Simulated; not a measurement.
# TaAl3: one candidate of a structure search, part 2 of 2

The task: take a trial cell of TaAl3 to zero force and stress.

DFT PBE, scalar-relativistic, plane waves, PAW.

## Step 4: Relaxation on the finer mesh

The end of the coarse run is made exact in the group found at a tolerance of 0.06 Å and reduced to its primitive cell.

Input file input.yaml:

```yaml
crystal:
  lattice:
    - [-2.7267708545, 2.7267708545, 2.7267708545]
    - [2.7267708545, -2.7267708545, 2.7267708545]
    - [2.7267708545, 2.7267708545, -2.7267708545]
  atoms:
    - { symbol: Ta, position: [0.0, 0.0, 0.0] }
    - { symbol: Al, position: [0.0, 0.5, 0.5] }
    - { symbol: Al, position: [0.5, 0.0, 0.5] }
    - { symbol: Al, position: [0.5, 0.5, 0.0] }
basis:
  ecutwfc: 420
kpoints:
  mp_grid: { grid: [12, 12, 12] }
hamiltonian:
  xc: pbe
scf:
  occupations: { method: gaussian, width: 0.1 }
output:
  forces: true
  stress: true
  eigenvalues: true
relax:
  adjacent_minimum: "off"
  f_tol: 0.01
  max_steps: 80
  cell: { stress_tol: 0.05 }
```

Started as:

```bash
$ dft run input.yaml --threads 1 --pin off --max-ram 2560MiB --backend cpu --events-out ev --progress --plain --runs-dir out
```

What it wrote:

```text
Warning: RAYON_NUM_THREADS=1 ignored (pool sized by the plan → 1); use --threads N
Engine: dft, x86_64-unknown-linux-gnu
Pseudopotentials: kind: paw
Pseudopotential: Ta, paw, valence charge 13, recommended cutoff 420 eV (normal), Ta.paw
Pseudopotential: Al, paw, valence charge 3, recommended cutoff 420 eV (normal), Al.paw
Functional definition: PBE
  parameter kappa = 0.804
  parameter beta = 0.06672455060314922
  exchange = pbe_x(kappa = kappa, mu = beta*pi^2/3)
  correlation = pbe_c(beta = beta)
Crystal: 4 atoms, lattice volume = 81.097 Å³
Basis set: ecut = 420 eV, 1553 PW (Γ), exchange–correlation on 64×64×64 points (8 copies of the dense FFT grid, shifted against one another)
Bands: 15, of which v1, the nominal top of the filled ones, is band 11 counted from 1 (10 counted from 0)
Symmetry: 48 space group operations
Space group: Im-3m (ITA 229), of the structure as read, at distance tolerance 4.3e-5 Å
k-points: 72 of 1728
Non-local potential: Ta, projectors of the file, l = 0: 3, l = 1: 2, l = 2: 2, l = 3: 1
Non-local potential: Al, projectors of the file, l = 0: 2, l = 1: 2, l = 2: 1
PAW form: soft (Blöchl's): semilocal exchange-correlation on the pseudo side does not see the compensation charge
PAW one-centre angular grid: Ta, 590 points (default); XC on 64 Gauss nodes
PAW one-centre angular grid: Al, 110 points (default); XC on 64 Gauss nodes
Initial density: superposition of atomic densities (neutral atoms: chi_scale 0, normalization atom), corrected by the library's trained network
Initial wavefunctions: pseudopotential atomic-orbital guess
Functional: x = pbe(κ = 0.804, μ = 0.2195149727645171), c = pbe(β = 0.06672455060314922)
SCF iter   1: F=—  HF=-11541.813421 eV  |F-HF|=—  |Δ(HF+E_count)|=         —  Δρ=9.11e-3  dr2=1.70e-1  ethr=1.77e-3  ⟨swp⟩=5.5  Hψ=6165  notcnv=0
preconditioner: auto → Kerker (q_TF=auto, 2.195 Å⁻¹)  [metal: Δε(μ)=0.010 eV  Ē_g=4.542 eV  σ=0.100 eV  W_gap=0.05  n_scr=12 (ndim 8)  ℏωp=15.4 eV  f_vac=0.000  D(μ)=2.67/eV (n_scr^D=18)]
SCF iter   2: F=—  HF=-11541.784069 eV  |F-HF|=—  |Δ(HF+E_count)|=   2.94e-2  Δρ=2.27e-3  dr2=3.50e-3  ethr=7.74e-4  ⟨swp⟩=1.8  Hψ=1797  notcnv=0
SCF iter   3: F=—  HF=-11541.783561 eV  |F-HF|=—  |Δ(HF+E_count)|=   5.08e-4  Δρ=1.00e-3  dr2=4.18e-4  ethr=1.59e-5  ⟨swp⟩=2.0  Hψ=1336  notcnv=0
SCF iter   4: F=—  HF=-11541.783566 eV  |F-HF|=—  |Δ(HF+E_count)|=   4.86e-6  Δρ=1.10e-4  dr2=6.21e-6  ethr=1.90e-6  ⟨swp⟩=2.4  Hψ=1853  notcnv=0
SCF iter   5: F=—  HF=-11541.783630 eV  |F-HF|=—  |Δ(HF+E_count)|=   6.34e-5  Δρ=1.86e-5  dr2=2.33e-7  ethr=2.82e-8  ⟨swp⟩=2.5  Hψ=1734  notcnv=0
SCF iter   6: F=-11541.783630 eV  HF=-11541.783630 eV  |F-HF|=1.91e-9  |Δ(HF+E_count)|=   1.15e-7  Δρ=4.31e-6  dr2=1.43e-8  ethr=4.55e-10  ⟨swp⟩=5.1  Hψ=4834  notcnv=0
SCF 1 converged in 6 iterations: F = -11541.783630 eV  dr2 = 1.43e-8
relax step   1: F+E_penalty+E_count = -11541.78362980 eV  Δ(F+E_penalty+E_count) = +0.000e0 eV  max|allowed force component| = 1.031e-30 eV/Å  Δτ_max = 0.0000 Å  P = -0.560 GPa  Ω = 81.097 Å³  (6 SCF iters, dr2 threshold 1.00e-7 eV, accepted)
Crystal: 4 atoms, lattice volume = 80.183 Å³
Initial density: handed on by an earlier stage of this run
Initial wavefunctions: those handed on with the density
iter 1 solved again at ethr=1.16e-6 eV; its pass at ethr=3.10e-3 eV (dr2=2.55e-4 eV) is discarded
SCF iter   1: F=—  HF=-11541.784649 eV  |F-HF|=—  |Δ(HF+E_count)|=         —  Δρ=3.95e-4  dr2=2.78e-4  ethr=1.16e-6  ⟨swp⟩=2.0  Hψ=6676  notcnv=0
preconditioner: auto → Kerker (q_TF=auto, 2.199 Å⁻¹)  [metal: Δε(μ)=0.018 eV  Ē_g=4.515 eV  σ=0.100 eV  W_gap=0.10  n_scr=12 (ndim 8)  ℏωp=15.5 eV  f_vac=0.000  D(μ)=2.67/eV (n_scr^D=18)]
SCF iter   2: F=—  HF=-11541.784657 eV  |F-HF|=—  |Δ(HF+E_count)|=   8.35e-6  Δρ=1.57e-4  dr2=1.69e-5  ethr=1.16e-6  ⟨swp⟩=2.0  Hψ=1340  notcnv=0
SCF iter   3: F=—  HF=-11541.784647 eV  |F-HF|=—  |Δ(HF+E_count)|=   1.01e-5  Δρ=7.32e-5  dr2=3.94e-6  ethr=7.68e-8  ⟨swp⟩=1.5  Hψ=1296  notcnv=0
SCF iter   4: F=-11541.784646 eV  HF=-11541.784646 eV  |F-HF|=1.40e-7  |Δ(HF+E_count)|=   1.23e-6  Δρ=1.59e-5  dr2=2.47e-7  ethr=1.82e-9  ⟨swp⟩=3.3  Hψ=4351  notcnv=0
SCF 2 converged in 4 iterations: F = -11541.784646 eV  dr2 = 2.47e-7
relax step   2: F+E_penalty+E_count = -11541.78464554 eV  Δ(F+E_penalty+E_count) = -1.016e-3 eV  max|allowed force component| = 4.329e-30 eV/Å  Δτ_max = 0.0000 Å  P = +0.304 GPa  Ω = 80.183 Å³  energy of the carried Pulay correction = +2.585e-4 eV  (4 SCF iters, dr2 threshold 4.00e-7 eV, accepted)
Crystal: 4 atoms, lattice volume = 80.502 Å³
iter 1 solved again at ethr=1.67e-7 eV; its pass at ethr=3.10e-3 eV (dr2=3.67e-5 eV) is discarded
SCF iter   1: F=—  HF=-11541.784796 eV  |F-HF|=—  |Δ(HF+E_count)|=         —  Δρ=1.42e-4  dr2=3.90e-5  ethr=1.67e-7  ⟨swp⟩=2.0  Hψ=6673  notcnv=0
preconditioner: auto → Kerker (q_TF=auto, 2.198 Å⁻¹)  [metal: Δε(μ)=0.023 eV  Ē_g=4.506 eV  σ=0.100 eV  W_gap=0.13  n_scr=12 (ndim 8)  ℏωp=15.5 eV  f_vac=0.000  D(μ)=2.68/eV (n_scr^D=18)]
SCF iter   2: F=—  HF=-11541.784854 eV  |F-HF|=—  |Δ(HF+E_count)|=   5.82e-5  Δρ=4.87e-5  dr2=1.67e-6  ethr=1.67e-7  ⟨swp⟩=2.0  Hψ=1341  notcnv=0
SCF iter   3: F=—  HF=-11541.784853 eV  |F-HF|=—  |Δ(HF+E_count)|=   1.27e-6  Δρ=2.32e-5  dr2=4.04e-7  ethr=1.05e-9  ⟨swp⟩=5.4  Hψ=4844  notcnv=0
SCF iter   4: F=-11541.784852 eV  HF=-11541.784852 eV  |F-HF|=1.13e-8  |Δ(HF+E_count)|=   1.52e-7  Δρ=5.30e-6  dr2=2.35e-8  ethr=1.05e-9  ⟨swp⟩=4.0  Hψ=3467  notcnv=0
SCF 3 converged in 4 iterations: F = -11541.784852 eV  dr2 = 2.35e-8
relax step   3: F+E_penalty+E_count = -11541.78485245 eV  Δ(F+E_penalty+E_count) = -2.069e-4 eV  max|allowed force component| = 5.695e-30 eV/Å  Δτ_max = 0.0000 Å  P = -0.004 GPa  Ω = 80.502 Å³  energy of the carried Pulay correction = +1.679e-4 eV  (4 SCF iters, dr2 threshold 2.31e-7 eV, accepted)
Initial wavefunctions: pseudopotential atomic-orbital guess (no wavefunctions were taken with the density)
iter 1 solved again at ethr=5.22e-9 eV; its pass at ethr=3.10e-3 eV (dr2=1.15e-6 eV) is discarded
SCF iter   1: F=—  HF=-11541.784618 eV  |F-HF|=—  |Δ(HF+E_count)|=         —  Δρ=8.91e-6  dr2=2.73e-8  ethr=5.22e-9  ⟨swp⟩=3.5  Hψ=9741  notcnv=0
preconditioner: auto → Kerker (q_TF=auto, 2.198 Å⁻¹)  [metal: Δε(μ)=0.023 eV  Ē_g=4.505 eV  σ=0.100 eV  W_gap=0.13  n_scr=12 (ndim 8)  ℏωp=15.5 eV  f_vac=0.000  D(μ)=2.68/eV (n_scr^D=18)]
SCF iter   2: F=—  HF=-11541.784685 eV  |F-HF|=—  |Δ(HF+E_count)|=   6.68e-5  Δρ=4.84e-6  dr2=8.53e-9  ethr=1.24e-10  ⟨swp⟩=2.0  Hψ=1587  notcnv=0
SCF iter   3: F=—  HF=-11541.784685 eV  |F-HF|=—  |Δ(HF+E_count)|=   6.58e-9  Δρ=9.38e-7  dr2=1.54e-9  ethr=3.88e-11  ⟨swp⟩=2.5  Hψ=1668  notcnv=0
SCF iter   4: F=—  HF=-11541.784685 eV  |F-HF|=—  |Δ(HF+E_count)|=  2.42e-10  Δρ=4.57e-7  dr2=1.84e-10  ethr=7.00e-12  ⟨swp⟩=2.1  Hψ=1318  notcnv=0
SCF iter   5: F=-11541.784685 eV  HF=-11541.784685 eV  |F-HF|=1.27e-11  |Δ(HF+E_count)|=  3.27e-11  Δρ=1.39e-7  dr2=2.00e-11  ethr=1.00e-12  ⟨swp⟩=4.2  Hψ=3638  notcnv=0
SCF 4 converged in 5 iterations: F = -11541.784685 eV  dr2 = 2.00e-11
relax step   4: F+E_penalty+E_count = -11541.78468509 eV  Δ(F+E_penalty+E_count) = +1.674e-4 eV  max|allowed force component| = 7.905e-30 eV/Å  Δτ_max = 0.0000 Å  P = -0.008 GPa  Ω = 80.502 Å³  stress off target by 7.66e-3 GPa  SCF on the basis re-selected at this cell (its energy is not comparable with the rows above)  (5 SCF iters)
basis re-selected at this cell: Δ(F+E_penalty+E_count) = +1.674e-4 eV, ΔP = -0.004 GPa vs the last step (what re-selecting the basis moved, of the pressure what is left beyond the Pulay correction that the steps carried, after the strain that the cell walked since its last selection, with what the two solves' SCF thresholds leave and, on support functions, any second-order correction that the steps lacked; it is no measure of the basis error at this ecutwfc). This SCF's stress stands 7.66e-3 GPa from its target on what of the cell is left free (relax.cell.stress_tol is 5.00e-2 GPa) and its largest allowed force component is 7.91e-30 eV/Å (relax.f_tol is 1.00e-2 eV/Å): within both
SCF converged after 5 iterations
Free energy (F): -11541.784685 eV
Harris-Foulkes:  -11541.784685 eV  (|F-HF|=1.27e-11)
Internal energy: -11541.771266 eV  (E = F + TS)
E sigma→0 (E₀):  -11541.777976 eV
Entropy (-TS):   -0.013419 eV (-3.355 meV/atom)
Fermi energy:    8.512254 eV
--- Per-component energies (eV) ---
  E_band       = -204.077838
  E_kinetic    = 426.457451
  E_local      = -1093.473298  (includes V_loc(G=0)·N_el)
  E_nonlocal   = 47.929585
  E_hartree    = 411.694302
  E_xc         = -333.380256
  E_vxc        = -285.092261  (∫ρ·V_xc dr)
  E_paw        = -9798.394476  (= ΣΔE_a)
  E_vpaw       = -123.288187  (= ΣTr[D̂ρ^β])
  E_aug_tail   = 0.000141  (compensation charges beyond the density's cutoff)
  E_ewald      = -1202.604716
  E_smearing   = -0.013419  (= −TS)
  E_closure    = 0.000000  (closes the sum)
  Σ components = -11541.784685   (vs F -11541.784685, Δ=0.00e0)
--- Forces (eV/Å), atoms counted from 1 ---
  atom   1  Ta     0.00000000    -0.00000000     0.00000000
  atom   2  Al     0.00000000     0.00000000    -0.00000000
  atom   3  Al    -0.00000000    -0.00000000     0.00000000
  atom   4  Al    -0.00000000    -0.00000000     0.00000000
  max |Σ_I F_I| component: 3.94e-30 eV/Å
--- Stress (GPa, compression-positive) ---
       -0.007655       0.000000       0.000000
        0.000000      -0.007655       0.000000
        0.000000       0.000000      -0.007655
  P = ⅓ Tr σ = -0.0077 GPa (-0.077 kbar)
--- Band table (eV; the first three rows and the last of 72) ---
  k-point 0: bands = ["-59.7632", "-26.2503", "-26.2503", "-26.2503", "-0.8080", "6.2114", "6.2114", "7.4364", "7.4364", "7.4364", "7.7921", "7.7921", "7.7921", "9.9618", "9.9618"]
  k-point 1: bands = ["-59.7632", "-26.2507", "-26.2504", "-26.2504", "-0.7325", "5.8668", "6.1493", "6.9640", "7.1238", "7.4654", "7.9579", "8.3515", "8.5014", "9.4024", "9.6251"]
  k-point 2: bands = ["-59.7631", "-26.2515", "-26.2507", "-26.2505", "-0.5078", "5.1067", "6.0367", "6.4498", "6.9885", "7.5505", "8.2807", "8.5843", "9.1162", "9.1303", "9.4417"]
  k-point 71: bands = ["-59.7631", "-26.2533", "-26.2533", "-26.2533", "2.5453", "2.5453", "5.0054", "5.0054", "5.0054", "5.3272", "8.8929", "8.8929", "8.8929", "10.7651", "10.7651"]
--- Relaxed structure (3 steps of the walk, 3 accepted, 1 SCFs on fresh bases) ---
  F+E_penalty+E_count = -11541.78468509 eV   max|allowed force component| = 7.905e-30 eV/Å   (the final SCF, on the basis selected at the relaxed cell)
  cell:  # Å, volume = 80.5019 Å³
    - [-2.720082068079367, 2.720082068079367, 2.720082068079367]
    - [2.720082068079367, -2.720082068079367, 2.720082068079367]
    - [2.720082068079367, 2.720082068079367, -2.720082068079367]
  atoms:
    - { symbol: Ta, position: [-1.0116337445000376e-36, 2.3681426291506446e-36, 2.046259164986374e-36] }
    - { symbol: Al, position: [-5.8657425736344306e-36, 0.5000000000000001, 0.5000000000000001] }
    - { symbol: Al, position: [0.5000000000000001, 2.470835508345897e-35, 0.5000000000000001] }
    - { symbol: Al, position: [0.5000000000000001, 0.5000000000000001, 5.412712452851222e-35] }
```

Run time: 15 s. Hardware: 1 thread of Intel Xeon at 2.70GHz, shared host; peak memory 0.42 GiB.

The steps of the relaxation:

| step | E - E(step 1) (eV/cell) | largest force component (eV/Å) | pressure (GPa) | volume (Å³) |
| --- | --- | --- | --- | --- |
| 1 | 0.0000 | 0.0000 | -0.56 | 81.10 |
| 2 | -0.0010 | 0.0000 | 0.30 | 80.18 |
| 3 | -0.0012 | 0.0000 | 0.00 | 80.50 |
| 4 | -0.0011 | 0.0000 | -0.01 | 80.50 |

Step 1 is the start. Step 4 repeats the geometry before it on a plane-wave basis chosen anew for that cell, so its energy need not be comparable with the rows above.

Lengths and angles in the start's conventional setting:

|  | before | after | change |
| --- | --- | --- | --- |
| a (Å) | 5.454 | 5.440 | -0.2 % |
| b (Å) | 5.454 | 5.440 | -0.2 % |
| c (Å) | 5.454 | 5.440 | -0.2 % |
| volume (Å³/atom) | 20.27 | 20.13 | -0.7 % |
| shortest distance (Å) | 2.727 | 2.720 | -0.2 % |
| space group (0.01 Å) | Im-3m | Im-3m | same |

Forces and stress were held to the start's 48 operations: a distortion of lower symmetry was not tested.

## Step 5: Changed: occupations.method tetrahedron_uncorrected, lower_state_search light, width left out

Input file input.yaml:

```yaml
crystal:
  lattice:
    - [-2.7200820681, 2.7200820681, 2.7200820681]
    - [2.7200820681, -2.7200820681, 2.7200820681]
    - [2.7200820681, 2.7200820681, -2.7200820681]
  atoms:
    - { symbol: Ta, position: [0.0, 0.0, 0.0] }
    - { symbol: Al, position: [0.0, 0.5, 0.5] }
    - { symbol: Al, position: [0.5, 0.0, 0.5] }
    - { symbol: Al, position: [0.5, 0.5, 0.0] }
basis:
  ecutwfc: 420
kpoints:
  mp_grid: { grid: [12, 12, 12] }
hamiltonian:
  xc: pbe
scf:
  occupations: { method: tetrahedron_uncorrected }
  lower_state_search: light
output:
  forces: true
  eigenvalues: true
  stress: true
```

Started as:

```bash
$ dft run input.yaml --threads 1 --pin off --max-ram 2560MiB --backend cpu --events-out ev --progress --plain --runs-dir out
```

What it wrote:

```text
Warning: RAYON_NUM_THREADS=1 ignored (pool sized by the plan → 1); use --threads N
[... 9 set-up lines as earlier in the session ...]
Crystal: 4 atoms, lattice volume = 80.502 Å³
Basis set: ecut = 420 eV, 1553 PW (Γ), exchange–correlation on 64×64×64 points (8 copies of the dense FFT grid, shifted against one another)
Bands: 15, of which v1, the nominal top of the filled ones, is band 11 counted from 1 (10 counted from 0)
[... 2 set-up lines as earlier in the session ...]
k-points: 72 of 1728
[... 8 set-up lines as earlier in the session ...]
SCF iter   1: F=—  HF=-11541.769585 eV  |F-HF|=—  |Δ(HF+E_count)|=         —  Δρ=8.97e-3  dr2=1.65e-1  ethr=1.77e-3  ⟨swp⟩=6.4  Hψ=6654  notcnv=0
preconditioner: auto → Kerker (q_TF=auto, 2.198 Å⁻¹)  [metal: no gap  n_scr=12 (ndim 8)  ℏωp=15.5 eV  f_vac=0.000]
SCF iter   2: F=—  HF=-11541.740746 eV  |F-HF|=—  |Δ(HF+E_count)|=   2.88e-2  Δρ=2.25e-3  dr2=3.79e-3  ethr=7.50e-4  ⟨swp⟩=1.9  Hψ=1864  notcnv=0  defer=3
SCF iter   3: F=—  HF=-11541.740193 eV  |F-HF|=—  |Δ(HF+E_count)|=   5.54e-4  Δρ=9.63e-4  dr2=3.75e-4  ethr=1.72e-5  ⟨swp⟩=2.1  Hψ=1598  notcnv=0  defer=4
SCF iter   4: F=—  HF=-11541.740196 eV  |F-HF|=—  |Δ(HF+E_count)|=   3.50e-6  Δρ=1.03e-4  dr2=5.02e-6  ethr=1.70e-6  ⟨swp⟩=2.7  Hψ=1996  notcnv=0  defer=4
SCF iter   5: F=—  HF=-11541.740265 eV  |F-HF|=—  |Δ(HF+E_count)|=   6.91e-5  Δρ=1.66e-5  dr2=1.35e-7  ethr=2.28e-8  ⟨swp⟩=2.5  Hψ=1811  notcnv=0  defer=4
SCF iter   6: F=-11541.740265 eV  HF=-11541.740265 eV  |F-HF|=9.09e-11  |Δ(HF+E_count)|=   1.17e-7  Δρ=3.78e-6  dr2=1.02e-8  ethr=4.55e-10  ⟨swp⟩=4.1  Hψ=3548  notcnv=0
SCF 1 converged in 6 iterations: F = -11541.740265 eV  dr2 = 1.02e-8
SCF converged after 6 iterations
Free energy (F): -11541.740265 eV
Harris-Foulkes:  -11541.740265 eV  (|F-HF|=9.09e-11)
Internal energy: -11541.740241 eV  (E = F + TS)
E sigma→0 (E₀):  -11541.740265 eV
Entropy (-TS):   -0.000024 eV (-0.006 meV/atom)
Fermi energy:    8.513140 eV
--- Per-component energies (eV) ---
  E_band       = -204.004879
  E_kinetic    = 426.504639
  E_local      = -1093.547378  (includes V_loc(G=0)·N_el)
  E_nonlocal   = 47.963006
  E_hartree    = 411.736633
  E_xc         = -333.390419
  E_vxc        = -285.100899  (∫ρ·V_xc dr)
  E_paw        = -9798.402148  (= ΣΔE_a)
  E_vpaw       = -123.300090  (= ΣTr[D̂ρ^β])
  E_aug_tail   = 0.000141  (compensation charges beyond the density's cutoff)
  E_ewald      = -1202.604716
  E_smearing   = -0.000024  (= −TS)
  E_closure    = 0.000000  (closes the sum)
  Σ components = -11541.740265   (vs F -11541.740265, Δ=0.00e0)
--- Forces (eV/Å), atoms counted from 1 ---
  atom   1  Ta    -0.00000000     0.00000000     0.00000000
  atom   2  Al     0.00000000    -0.00000000    -0.00000000
  atom   3  Al     0.00000000     0.00000000    -0.00000000
  atom   4  Al     0.00000000     0.00000000     0.00000000
  max |Σ_I F_I| component: 5.41e-31 eV/Å
--- Stress (GPa, compression-positive) ---
        0.144281       0.000000      -0.000000
       -0.000000       0.144281      -0.000000
        0.000000       0.000000       0.144281
  P = ⅓ Tr σ = 0.1443 GPa (1.443 kbar)
--- Band table (eV; the first three rows and the last of 72) ---
  k-point 0: bands = ["-59.7585", "-26.2460", "-26.2460", "-26.2460", "-0.8083", "6.2128", "6.2128", "7.4380", "7.4380", "7.4380", "7.7909", "7.7909", "7.7909", "9.9624", "9.9624"]
  k-point 1: bands = ["-59.7585", "-26.2463", "-26.2461", "-26.2461", "-0.7328", "5.8677", "6.1505", "6.9645", "7.1249", "7.4669", "7.9570", "8.3515", "8.5014", "9.4032", "9.6258"]
  k-point 2: bands = ["-59.7585", "-26.2472", "-26.2464", "-26.2462", "-0.5081", "5.1068", "6.0375", "6.4500", "6.9898", "7.5519", "8.2807", "8.5853", "9.1165", "9.1304", "9.4424"]
  k-point 71: bands = ["-59.7584", "-26.2490", "-26.2490", "-26.2490", "2.5451", "2.5451", "5.0049", "5.0049", "5.0049", "5.3286", "8.8953", "8.8953", "8.8953", "10.7676", "10.7676"]
```

It took 3.5 s on 1 thread of Intel Xeon at 2.70GHz, shared host; peak memory 0.39 GiB.

| run | ending | energy change | pressure (GPa) | gap (eV) | force (eV/Å) | cycles | time |
| --- | --- | --- | --- | --- | --- | --- | --- |
| step 4 | converged | 0 | 0.0 | 0.00 | 0.00 | - | 15 s |
| variant | converged | +9.4 meV/atom (σ→0) | 0.1 | 0.00 | 0.00 | 6 | 3.5 s |

Changing the smearing and search for lower states moves the energy by +9.4 meV/atom (σ→0 values).

## Step 6: Outcome

The summary covers parts 1 to 2. Changes of volume or cell count from the first structure of part 1.

```
                              quantity                                                                      value
symmetry at the end (tolerance 0.05 Å)                                                space group Im-3m (No. 229)
                     conventional cell  a = 5.440 Å, b = 5.440 Å, c = 5.440 Å, α = 90.00°, β = 90.00°, γ = 90.00°
                                volume                                                              20.13 Å³/atom
              energy over the elements                                                              +0.75 eV/atom
                       gap on the mesh                                                               none (metal)
```

The space group Im-3m (No. 229) is kept, and the volume per atom grows by 4.1 % from the first guess. With a positive formation energy it can't be a ground state. No finished test with a distortion of lower symmetry is shown, so the end may be a saddle point. Spin-orbit coupling is left out for Ta.
